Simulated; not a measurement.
All numbers below come from DFT PBE, scalar-relativistic, plane waves, PAW. Settings: cutoff 420 eV, Γ-centred meshes spaced at most about 0.3 Å⁻¹, and about 0.25 Å⁻¹ or finer for metals (2π included), Gaussian smearing. No spin polarisation.

These are static total energies at zero pressure.

Compare these two cells of Si₃Mo, each relaxed at this level.

A.

```
Si Mo
1.0
     4.81199    0.00000    0.00000
     0.00000    4.81199    0.00000
     0.00000    0.00000    4.81199
Si Mo
6 2
Direct
  0.25000 0.00000 0.50000
  0.50000 0.75000 0.00000
  0.75000 0.00000 0.50000
  0.50000 0.25000 0.00000
  0.00000 0.50000 0.75000
  0.00000 0.50000 0.25000
  0.00000 0.00000 0.00000
  0.50000 0.50000 0.50000
```

B.

```
Si Mo
1.0
     3.91036   -2.50515    0.00000
     3.91036    2.50515    0.00000
     0.00000    0.00000    5.89850
Si Mo
6 2
Direct
  0.60093 0.39907 0.12735
  0.39907 0.60093 0.62735
  0.42647 0.00689 0.31789
  0.00689 0.42647 0.81789
  0.99311 0.57353 0.31789
  0.57353 0.99311 0.81789
  0.88681 0.11319 0.48560
  0.11319 0.88681 0.98560
```

**Question.** Which form is favoured at zero pressure, and by what margin per atom?

**Answer.** B is lower, by 92 meV/atom. A has the A15 type, space group Pm-3n (No. 223), 13.9 Å³/atom and no gap on its mesh; B has space group Cmc2_1 (No. 36), 14.4 Å³/atom and no gap. Counting Si atoms around Mo (those within 1.25 times the shortest such distance or 1.15 times the sum of covalent radii), A has Mo 12 and B has Mo 9. A holds Si–Si chains (shortest 2.41 Å); B holds Si–Si bonds in all directions (shortest 2.54 Å). The lower one is the more open, so pressure narrows the difference. Origin: A, invented; B, invented, then shaken at random and relaxed again.

Cells relaxed within their symmetry can be saddle points.

The preference for B can't be put down to its shortest Si–Si contact. That contact is longer than in A and clearly stretched relative to the bond in elemental silicon, whereas the chains in A come close to a normal single bond. A also reverses the usual A15 occupation: in Mo₃Si the transition metal forms the chains and gains from d–d bonding along them, while here silicon takes those sites and Mo sits in the silicon cages. That source of stability is therefore lost. B probably gains more from directional Mo d–Si p bonding and from Si–Si interactions spread over a three-dimensional network, which together outweigh its lower Mo coordination and looser packing. The energies alone don't separate these contributions.

The ordering concerns only these two structures and doesn't make B a stable compound: the known silicon-rich limit of the Mo–Si system is MoSi₂ coexisting with silicon, and decomposition into that mixture is the more demanding test.
